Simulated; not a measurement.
## Two states of CrHgF6

```yaml
crystal:
  lattice:
    - [5.13685, 0.00000, 0.00000]
    - [-0.16367, -5.54783, 0.00000]
    - [0.00000, 0.00000, 15.22946]
  atoms:
    - { symbol: F, position: [0.00188, 0.58089, 0.13495] }
    - { symbol: F, position: [0.53041, 0.44758, 0.22037] }
    - { symbol: F, position: [0.49056, 0.65736, 0.06552] }
    - { symbol: F, position: [0.36141, 0.88068, 0.22127] }
    - { symbol: F, position: [0.82959, 0.01013, 0.14053] }
    - { symbol: F, position: [0.33625, 0.15475, 0.03527] }
    - { symbol: Cr, position: [0.70476, 0.72994, 0.17580] }
    - { symbol: Hg, position: [0.14125, 0.21766, 0.16838] }
```

Method: PBE, with U_eff = 6.58 eV on Cr d (all-electron-ortho-atomic projectors); PAW, plane waves to 420 eV, 4×3×1 (shifted by 0, 0.5, 0 steps) mesh, gaussian occupations (width 0.0402 eV), atoms fixed.

State A: no moments (no spin polarisation). State B: F3 down, F6 down, Cr7 up (collinear spin).

Question: Which state is lower, and how do they differ?

Answer: State B is lower by 385.1 meV an atom at zero smearing.

```tsv
state	free energy (meV/atom)	largest moment in a small sphere (μB)	net moment (μB/cell)	gap on mesh (eV)	pressure (GPa)	largest force (eV/Å)
A	385.6	0.00	0.00	0.16	-0.6	6.72
B	0.0	2.29	2.00	metal	0.7	5.90
```

Origin: a slab in vacuum, so it need not be a known compound. Caveats: the exchange-correlation potential is rough where the density is thin; another magnetic order, which this cell may not hold, can open a gap; the k mesh is coarse if the cell is a metal; atoms or cell far from equilibrium; stress is the mean over slab and vacuum; an odd or shifted mesh can miss the band edges, so this level's true gap may be smaller; no spin-orbit coupling, which can shift this gap by tenths of an eV.

Cost: of two timed runs behind this (inputs of 8 atoms), the shorter needed 29 s of wall time and the longer 31 s, on one thread (processor not recorded). The program was a development build.
